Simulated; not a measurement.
## Ca: pressure against volume per atom

Results calculated with a development build, not measured. Equation of state of a cubic crystal from periodic Kohn-Sham density functional theory without spin; pressure of the converged LAPW basis.

Cell of the first row (space group Fm-3m, No. 225):
```
CELL_PARAMETERS angstrom
0.00000 2.68760 2.68760
2.68760 0.00000 2.68760
2.68760 2.68760 0.00000
ATOMIC_POSITIONS crystal
Ca 0.00000 0.00000 0.00000
```

Settings of every row: formula Ca; structure type fcc; functional r2SCAN; spin treatment none; k mesh 11x11x11; occupation method fermi-dirac; occupation width 0.1 eV; datasets all-electron LAPW; dirac inner shells no; nucleus point.

```csv
row,volume per atom (Å³),pressure (GPa),energy above lowest point (meV/atom)
1,38.826,2.246,27.79
2,40.092,1.487,13.1
3,41.358,0.817,4.07
4,42.624,?,?
5,43.89,-0.295,0.33
```

Question: what pressure should row 4 give?

Worked fit of pressure. Take u = (V_r/V)^(2/3) − 1 with V_r = 40.725 Å³ an atom, which is twice the finite (Eulerian) strain; such expansions in the strain, on which the Birch-Murnaghan equation of state is built, carry the rest volume and the bulk modulus. The shown rows have u = 0.03235, 0.0105, -0.01023, -0.04867. Least squares give pressure = 1.1415 + 32.296 × u + 57.13 × u² GPa; a straight line predicts inner rows, each left out in turn, worse (root mean square 0.059 against 0.00022 GPa). All shown rows lie on it to the printed digit. The pressure vanishes at u = -0.0379, or V = 43.15 Å³ an atom, and there the bulk modulus at fixed shape and fractions is B = −V dP/dV = (2/3)(1 + u) dP/du = 17.9 GPa. The withheld row has u = -0.02993, so the fit gives 1.1415 + 32.296 × (-0.02993) + 57.13 × (-0.02993)² = 0.226 GPa.

The calculation gave 0.227 GPa. The fit lies 0.001 GPa (0.039 % of the column's range) below it, one unit of the last digit.

The other values of row 4: energy above lowest point 0 meV/atom.
